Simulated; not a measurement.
An input:

```yaml
crystal:
  lattice:
    - [3.3779356145, 0.0, 0.0]
    - [0.0, 3.3779356145, 0.0]
    - [0.0, 0.0, 3.3779356145]
  atoms:
    - { symbol: Ca, position: [0.0, 0.0, 0.0] }
hamiltonian:
  xc: pbe
  pseudopotentials:
    kind: paw
    paw:
      Ca: "pseudopotentials/Ca.paw"
basis:
  ecutwfc: 420
  fft_grid_basis: typed
kpoints:
  mp_grid: { grid: [15, 15, 15], shift: [0, 0, 0] }
magnetization:
  spin_polarized: false
scf:
  occupations: { method: fermi_dirac, width: 0.1 }
output:
  stress: true
```

Terminal output

```
Engine: dft, x86_64-unknown-linux-gnu
Pseudopotentials: kind: paw
Pseudopotential: Ca, paw, valence charge 10, recommended cutoff 420 eV (normal) 
Functional definition: PBE
  parameter kappa = 0.804
  parameter beta = 0.06672455060314922
  exchange = pbe_x(kappa = kappa, mu = beta*pi^2/3)
  correlation = pbe_c(beta = beta)
Crystal: 1 atoms, lattice volume = 38.544 Å³
Basis set: ecut = 420 eV, 739 PW (Γ)
Bands: 9, of which v1, the nominal top of the filled ones, is band 5 counted from 1 (4 counted from 0)
Symmetry: 48 space group operations
Space group: Pm-3m (ITA 221), of the structure as read, at distance tolerance 3.4e-5 Å
k-points: 120 of 3375
Non-local potential: Ca, projectors of the file, l = 0: 3, l = 1: 2, l = 2: 2
PAW form: soft (Blöchl's): semilocal exchange-correlation on the pseudo side does not see the compensation charge
PAW one-centre angular grid: Ca, 110 points (default); XC on 64 Gauss nodes
Initial density: superposition of atomic densities (neutral atoms: chi_scale 0, normalization atom), corrected by the library's trained network
Initial wavefunctions: pseudopotential atomic-orbital guess
Functional: x = pbe(κ = 0.804, μ = 0.2195149727645171), c = pbe(β = 0.06672455060314922)
SCF iter   1: F=—  HF=-1816.458380 eV  |F-HF|=—  |Δ(HF+E_count)|=         —  Δρ=1.18e-3  dr2=8.52e-4  ethr=1.77e-3  ⟨swp⟩=5.9  Hψ=8755  notcnv=0
SCF iter   2: F=—  HF=-1816.458463 eV  |F-HF|=—  |Δ(HF+E_count)|=   8.35e-5  Δρ=8.24e-4  dr2=4.47e-4  ethr=8.52e-6  ⟨swp⟩=2.2  Hψ=2491  notcnv=0
SCF iter   3: F=—  HF=-1816.458530 eV  |F-HF|=—  |Δ(HF+E_count)|=   6.67e-5  Δρ=2.12e-4  dr2=3.82e-5  ethr=4.47e-6  ⟨swp⟩=1.2  Hψ=1104  notcnv=0
SCF iter   4: F=—  HF=-1816.458521 eV  |F-HF|=—  |Δ(HF+E_count)|=   8.80e-6  Δρ=5.28e-5  dr2=4.10e-7  ethr=3.82e-7  ⟨swp⟩=1.7  Hψ=1200  notcnv=0
iter 5 did not close the SCF: its close was put off for the readings that it lacked (scf_convergence_deferred on its scf_iter line)
SCF iter   5: F=-1816.458522 eV  HF=-1816.458522 eV  |F-HF|=1.59e-8  |Δ(HF+E_count)|=   6.94e-7  Δρ=1.12e-5  dr2=2.89e-8  ethr=4.10e-9  ⟨swp⟩=2.0  Hψ=1712  notcnv=0
SCF iter   6: F=-1816.458522 eV  HF=-1816.458522 eV  |F-HF|=1.23e-10  |Δ(HF+E_count)|=   1.23e-8  Δρ=1.61e-6  dr2=4.77e-10  ethr=2.89e-10  ⟨swp⟩=1.2  Hψ=3279  notcnv=0
SCF 1 converged in 6 iterations: F = -1816.458522 eV  dr2 = 4.77e-10
SCF converged after 6 iterations
Free energy (F): -1816.458522 eV
Harris-Foulkes:  -1816.458522 eV  (|F-HF|=1.23e-10)
Internal energy: -1816.430798 eV  (E = F + TS)
E sigma→0 (E₀):  -1816.444660 eV
Entropy (-TS):   -0.027724 eV (-27.724 meV/atom)
Fermi energy:    5.497949 eV
--- Per-component energies (eV) ---
  E_band       = -169.367726
  E_kinetic    = 276.986003
  E_local      = -840.094636  (includes V_loc(G=0)·N_el)
  E_nonlocal   = 63.934905
  E_hartree    = 282.191601
  E_xc         = -136.359088
  E_vxc        = -170.013695  (∫ρ·V_xc dr)
  E_paw        = -858.340369  (= ΣΔE_a)
  E_vpaw       = -64.563463  (= ΣTr[D̂ρ^β])
  E_aug_tail   = -0.000006  (compensation charges beyond the density's cutoff)
  E_ewald      = -604.749209
  E_smearing   = -0.027724  (= −TS)
  E_closure    = 0.000000  (closes the sum)
  Σ components = -1816.458522   (vs F -1816.458522, Δ=0.00e0)
--- Stress (GPa, compression-positive) ---
        1.684560       0.000000       0.000000
        0.000000       1.684560       0.000000
        0.000000       0.000000       1.684560
  P = ⅓ Tr σ = 1.6846 GPa (16.846 kbar)
```

Time and hardware: the PBE equation of state behind this took 2.8 s of wall time on one thread (processor not recorded). The program was a development build.
